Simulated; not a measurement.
# How CrN answers to pressure

```xyz
2
Lattice="0.0000 2.0731 2.0731 2.0731 0.0000 2.0731 2.0731 2.0731 0.0000" Properties=species:S:1:pos:R:3 pbc="T T T"
Cr    0.0000    0.0000    0.0000
N     2.0731    2.0731    2.0731
```

The structure comes from a relaxation in the same program, started in the rocksalt type, and has space group Fm-3m. Whether it is a known phase or the ground state wasn't checked.

The magnetic state is the one reached from the start moments; no search over orders was made, so it needn't be the ground state.

Method: DFT, PBE, all-electron LAPW, scalar-relativistic.

The runs use a Γ-centred 13×13×13 k mesh, Fermi–Dirac smearing of 0.08 eV, basis error target 1 meV/atom, spin-polarised from start moments Cr1 3 μB.

The cell is scaled evenly with fractional coordinates held.

| V/V(cell) | P (GPa) | cell moment (μB) |
| --- | --- | --- |
| 0.9405 | 13.09 | 2.124 |
| 0.9800 | 4.28 | 2.380 |
| 1.0000 | 0.24 | 2.482 |
| 1.0200 | -3.71 | 2.560 |

Problem. From the rows at 0.9800 and 1.0200, what is the bulk modulus at the cell's volume?

Solution. B = −ΔP/Δln V = −[(-3.71) − (4.28)]/0.04001 = 199.7 GPa.

In a magnetic metal the moment, and with it the modulus, depend on the k mesh by some per cent, and the slopes vary along the table.

Problem. How does the moment scale with volume?

Solution. dln M/dln V = ln(2.560/2.380)/0.04001 = 1.8: expansion raises it.

Problem. Predict the row at V/V(cell) = 1.0600. How far is a linear estimate of P off?

Solution. P = -11.43 GPa, moment 2.643 μB. The linear estimate P(cell) − B ln(V/V(cell)) = -11.40 GPa misses by -0.03 GPa.

Cost: 5 timed runs behind this (inputs of 2 atoms) took 32 to 39 s of wall time each (median 32 s), on one thread (processor not recorded). The program was a development build.
